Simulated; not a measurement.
input.yaml

```yaml
crystal:
  lattice:
    - [3.0411422055, 0.0, 0.0]
    - [0.0, 3.0411422055, 0.0]
    - [0.0, 0.0, 3.0411422055]
  atoms:
    - { symbol: Sb, position: [0.0, 0.0, 0.0] }
hamiltonian:
  xc: r2scan
  pseudopotentials:
    kind: paw
    paw:
      Sb: "pseudopotentials/Sb.paw"
basis:
  ecutwfc: 500
  fft_grid_basis: typed
kpoints:
  mp_grid: { grid: [12, 12, 12], shift: [0, 0, 0] }
magnetization:
  spin_polarized: false
scf:
  occupations: { method: fermi_dirac, width: 0.1 }
  lower_state_search: "off"
output:
  stress: true
```

Output

```
Engine: dft, x86_64-unknown-linux-gnu
Pseudopotentials: kind: paw
Pseudopotential: Sb, paw, valence charge 15, recommended cutoff 500 eV (meta_gga) 
Functional definition: r2SCAN
  parameter k0 = 0.174
  parameter k1 = 0.065
  parameter a1 = 4.9479
  exchange = r2scan_x(k0 = k0, k1 = k1, a1 = a1)
  correlation = r2scan_c
Crystal: 1 atoms, lattice volume = 28.126 Å³
Basis set: ecut = 500 eV, 739 PW (Γ), exchange–correlation on 96×96×96 points (64 copies of the dense FFT grid, shifted against one another)
Bands: 12, of which v1, the nominal top of the filled ones, is band 8 counted from 1 (7 counted from 0)
Symmetry: 48 space group operations
Space group: Pm-3m (ITA 221), of the structure as read, at distance tolerance 3.0e-5 Å
k-points: 84 of 1728
Non-local potential: Sb, projectors of the file, l = 0: 2, l = 1: 2, l = 2: 2, l = 3: 2
PAW form: soft (Blöchl's): semilocal exchange-correlation on the pseudo side does not see the compensation charge
PAW frozen core: Sb, regenerated for the run's functional (the file was generated under x = pbe(κ = 0.804, μ = 0.2195149727645171), c = pbe(β = 0.06672455060314922))
PAW one-centre angular grid: Sb, 590 points (default); XC on 160 Gauss nodes
Initial density: superposition of atomic densities (neutral atoms: chi_scale 0, normalization atom), corrected by the library's trained network
Initial wavefunctions: pseudopotential atomic-orbital guess
Functional: x = r2scan, c = r2scan; τ floored in thin density (d = 2e-4 eV/Å³)
SCF iter   1: F=-6499.047875 eV  HF=-6499.038521 eV  |F-HF|=9.35e-3  |Δ(HF+E_count)|=         —  Δρ=5.16e-3  dr2=2.46e-3  dr2_τ=3.93e-4  ethr=1.77e-3  ⟨swp⟩=5.2  Hψ=6350  notcnv=0
SCF iter   2: F=-6499.047962 eV  HF=-6499.047594 eV  |F-HF|=3.68e-4  |Δ(HF+E_count)|=   9.07e-3  Δρ=2.87e-3  dr2=9.00e-4  dr2_τ=1.69e-5  ethr=1.64e-5  ⟨swp⟩=2.5  Hψ=2928  notcnv=0  defer=15
SCF iter   3: F=-6499.047986 eV  HF=-6499.048006 eV  |F-HF|=2.01e-5  |Δ(HF+E_count)|=   4.12e-4  Δρ=5.86e-4  dr2=3.69e-5  dr2_τ=5.16e-6  ethr=6.00e-6  ⟨swp⟩=2.0  Hψ=1527  notcnv=0  defer=15
SCF iter   4: F=-6499.047999 eV  HF=-6499.047997 eV  |F-HF|=1.85e-6  |Δ(HF+E_count)|=   8.51e-6  Δρ=9.34e-5  dr2=3.05e-6  dr2_τ=5.78e-8  ethr=2.46e-7  ⟨swp⟩=2.0  Hψ=1560  notcnv=0  defer=15
SCF iter   5: F=-6499.047999 eV  HF=-6499.047999 eV  |F-HF|=1.00e-7  |Δ(HF+E_count)|=   2.02e-6  Δρ=3.12e-5  dr2=1.84e-7  dr2_τ=4.60e-9  ethr=2.03e-8  ⟨swp⟩=2.0  Hψ=1186  notcnv=0  defer=15
SCF iter   6: F=-6499.047999 eV  HF=-6499.047999 eV  |F-HF|=9.82e-11  |Δ(HF+E_count)|=   1.47e-7  Δρ=1.56e-6  dr2=6.99e-10  dr2_τ=7.26e-11  ethr=6.67e-10  ⟨swp⟩=4.7  Hψ=3032  notcnv=0
SCF 1 converged in 6 iterations: F = -6499.047999 eV  dr2 = 6.99e-10
SCF converged after 6 iterations
Free energy (F): -6499.047999 eV
Harris-Foulkes:  -6499.047999 eV  (|F-HF|=9.82e-11)
Internal energy: -6499.028024 eV  (E = F + TS)
E sigma→0 (E₀):  -6499.038012 eV
Entropy (-TS):   -0.019976 eV (-19.976 meV/atom)
Fermi energy:    10.946600 eV
--- Per-component energies (eV) ---
  E_band       = -165.412527
  E_kinetic    = 206.687885
  E_local      = -1524.713179  (includes V_loc(G=0)·N_el)
  E_nonlocal   = 363.214709
  E_hartree    = 696.237234
  E_xc         = -127.486044
  E_vxc        = -102.985701  (∫ρ·V_xc dr)
  E_paw        = -4602.098858  (= ΣΔE_a)
  E_vpaw       = -507.005657  (= ΣTr[D̂ρ^β])
  E_aug_tail   = -0.000001  (compensation charges beyond the density's cutoff)
  E_vtau       = 6.915321  (kinetic-family band-sum trace: ∫τ·v_τ [+ j·A + Jᵃ·Aᵃ] dr)
  E_ewald      = -1511.375807
  E_core_change = 0.506037  (= ΣΔE_core)
  E_smearing   = -0.019976  (= −TS)
  E_closure    = -0.000000  (closes the sum)
  Σ components = -6499.047999   (vs F -6499.047999, Δ=0.00e0)
--- Stress (GPa, compression-positive) ---
        2.944991      -0.000000       0.000000
       -0.000000       2.944991       0.000000
        0.000000       0.000000       2.944991
  P = ⅓ Tr σ = 2.9450 GPa (29.450 kbar)
```

Launched by

```sh
dft run input.yaml --threads 1 --pin off --max-ram 3584MiB --backend cpu --events-out ev --progress --plain --runs-dir out
```

On 1 thread of Intel(R) Xeon(R) Platinum 8259CL CPU @ 2.50GHz (Skylake/Cascade Lake) (shared host) this took about 4.6 s of wall time and 4.6 s of CPU time.
